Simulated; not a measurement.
Method: DFT PBE, scalar-relativistic, plane waves, PAW. All cells share a 420 eV cutoff and Γ-centred k meshes spaced at most about 0.3 Å⁻¹ (about 0.25 or finer for metals, 2π included). No spin polarisation.

Each guess is relaxed in cell and atoms at zero pressure, on a coarse mesh first where it starts far from rest and then on a converged one. The steps can't lower the symmetry of the start, but it can rise. Energies are static (0 K, no zero-point motion).

Two unrelaxed guesses for Zr₂F₃:

Guess 1.

```
CELL_PARAMETERS angstrom
3.48290 0.00000 0.00000
-1.74145 3.01628 0.00000
0.00000 0.00000 5.35158
ATOMIC_POSITIONS crystal
Zr 0.66667 0.33333 0.75756
Zr 0.33333 0.66667 0.24244
F 0.00000 0.00000 0.00000
F 0.66667 0.33333 0.34890
F 0.33333 0.66667 0.65110
```

Guess 2.

```
CELL_PARAMETERS angstrom
2.31523 1.33670 3.73695
-2.31523 1.33670 3.73695
0.00000 -2.67340 3.73695
ATOMIC_POSITIONS crystal
Zr 0.65982 0.65982 0.65982
Zr 0.34018 0.34018 0.34018
F 0.00000 0.00000 0.50000
F 0.50000 0.00000 0.00000
F 0.00000 0.50000 0.00000
```

Question: Where do they end, and which end is lower?

Answer: Guess 1 ends lower, by 227 meV/atom. Guess 1: P-3m1 at 11.2 Å³/atom → P-3m1 at 15.4 Å³/atom; Guess 2: R-3m at 13.9 Å³/atom → R-3m at 17.5 Å³/atom. Counting F atoms around Zr (those within 1.25 times the shortest such distance or 1.15 times the sum of covalent radii, 1.27 where that leaves under three; a plus sign parts nearer from farther groups), the end of guess 1 has Zr 3+3 and the end of guess 2 has Zr 3. End of guess 1. Conventional cell: a = 3.005 Å, c = 9.851 Å. Zr has 3 F at 2.27 Å, 3 F at 2.58 Å and 6 Zr at 3.00 Å; F on a site of symmetry -3m is surrounded by 6 Zr at 2.58 Å and 6 F at 3.00 Å; F on a site of symmetry 3m is surrounded by 3 Zr at 2.27 Å. End of guess 2. Conventional cell: a = 7.079 Å, c = 6.040 Å. Zr is surrounded by 3 F at 2.13 Å, 1 Zr at 2.84 Å and 1 Zr at 3.20 Å; F is surrounded by 2 Zr at 2.13 Å.

Ends held by symmetry can be saddle points. No dispersion correction is applied, so the spacing and binding between layers, chains or molecules are poorly described (P-3m1), and this can change margins and order among such cells. In P-3m1, R-3m an odd number of electrons in the primitive cell allows no gap without spin; a larger cell or a magnetic state could open one. A magnetic state wasn't ruled out in cells without spin, among them P-3m1, R-3m.
